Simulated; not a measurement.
## Cold compression of PtS (zincblende type)

```
CELL_PARAMETERS angstrom
0.00000 2.70807 2.70807
2.70807 0.00000 2.70807
2.70807 2.70807 0.00000
ATOMIC_POSITIONS crystal
Pt 0.00000 0.00000 0.00000
S 0.25000 0.25000 0.25000
```

The cell comes from a relaxation on PAW files under the same functional, begun from a prototype that needn't be the stable phase.

Its volume is scaled at fixed shape and fractional positions.

All numbers are PBE results (scalar-relativistic) from the program, with a Γ-centred 12×12×12 k mesh, Fermi–Dirac smearing of 0.08 eV, no spin polarisation. Methods: LAPW: all electrons, basis error target 1 meV/atom; PAW: frozen-core files, cutoff 420 eV; crystal datasets: all electrons, by PAW datasets that the program makes for each cell; norm-conserving: pseudopotentials, cutoff 1143 eV.

Energies are extrapolated to zero smearing and count from the unscaled cell; pressure is positive in compression; gaps take the mesh and a band path. No temperature or zero-point motion is included.

Spin–orbit coupling is left out, which matters for the heavy atoms. The structure type is held throughout; the real material can change phase at far lower pressure.

```
V/V0  V (Å³/atom)  P LAPW (GPa)  ΔE LAPW (eV/atom)  P PAW − LAPW (GPa)  ΔE PAW − LAPW (meV/atom)
1.00        19.86          0.09              0.000               -0.06                       0.0
0.92        18.27         11.93              0.054               -0.08                      -0.6
0.84        16.68          31.2              0.259               -0.08                      -1.3
0.76        15.09          62.9              0.712               -0.06                      -2.0
0.68        13.50         115.9                  ?                0.03                      -2.1
0.60        11.92         206.5              3.131                0.24                      -0.8
0.52        10.33         367.2              5.897                0.60                       3.3
0.45         8.94         616.6                  ?                0.82                       9.7
```

What belongs in the row "0.45", column "ΔE LAPW (eV/atom)"?

10.066.

What belongs in the row "0.68", column "ΔE LAPW (eV/atom)"?

1.575.

Fit the Vinet equation to the LAPW pressures over the whole range, with residuals weighted by 1/(|P| + 0.03·Pmax).

V0 = 19.88 Å³/atom, B0 = 113 GPa and B0′ = 5.33, and the fit misses no point by more than 0.31 GPa. A fit over so wide a range pins B0 less well than one near rest.

From the table, what is the rise of the enthalpy H = E + pV up to the last row, and how stiff is the crystal between the last two rows?

ΔH = 10.066 eV + (616.6 GPa × 8.94 Å³ − 0.09 GPa × 19.86 Å³) × 0.006242 eV/(GPa·Å³) = 44.45 eV/atom, of which pV makes 77 %. The mean bulk modulus there is −ΔP/Δln V = 1730 GPa.

At the smallest volume, how far do crystal datasets and norm-conserving lie from LAPW in pressure?

crystal datasets: 0.00 GPa; norm-conserving: +0.05 GPa, on a LAPW pressure of 616.6 GPa.

Run times: 18 timed runs behind this (inputs of 2 atoms) needed 4.2 to 91 s of wall time each (median 24 s), on one thread of Arm Neoverse V1. Launch command: `dft run input.yaml --threads 1 --pin off --max-ram 2048MiB --backend cpu --events-out ev --progress --plain --runs-dir out`. The hosts were shared, so the times are rough. The program was a development build.
